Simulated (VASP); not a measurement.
A run of VASP 6.6.1 is set up as follows.

File INCAR:

```
ALGO = Normal
EDIFF = 1E-7
EDIFFG = -0.005
ENCUT = 600
GGA = PE
IBRION = 2
ISIF = 3
ISMEAR = 1
LASPH = True
LCHARG = False
LREAL = False
LWAVE = False
NELM = 80
NSW = 90
PREC = Accurate
SIGMA = 0.1
```

File KPOINTS:

```
k-points
0
Gamma
  12 12 6
```

Contents of POSCAR:

```
TaSe2                                   
1.0
    3.5004499639     -0.0000000001     -0.0000000000
   -1.7502249772      3.0314785891      0.0000000000
   -0.0000000000      0.0000000000      6.9294172887
  Ta              Se            
     1     2
Direct
     0.0000000000000000    0.0000000000000000    0.0000000000000000
     0.3333333300000021    0.6666666699999979    0.2389252719628489
     0.6666666699999979    0.3333333300000021    0.7610747280371514
```

Potentials or basis: VASP PAW PBE potentials, release 64 (Ta_pv, Se).

The run is started by

```console
$ cat potpaw_PBE.64/Ta_pv/POTCAR potpaw_PBE.64/Se/POTCAR > POTCAR
$ mpirun -np 1 vasp_std > vasp.out
```

(1) What does it give for the band gap on the k mesh?

(2) What does it give for the relaxed cell?

(3) Predict the relaxed volume.

## Answers

(1) none (metal or under the smearing width).

(2) a = 3.499 Å, b = 3.499 Å, c = 7.014 Å, α = 90.00°, β = 90.00°, γ = 120.00°.

(3) 24.79 Å³/atom.

Caveat: this functional lacks dispersion, which binds the layers, so the pressure and a relaxed spacing across them are unreliable.

The PBE cell relaxation behind this (3 atoms in its input) took 13 min (wall time) on one MPI rank of Intel Xeon Platinum 8375C (Ice Lake). The host was shared, so the time is rough.
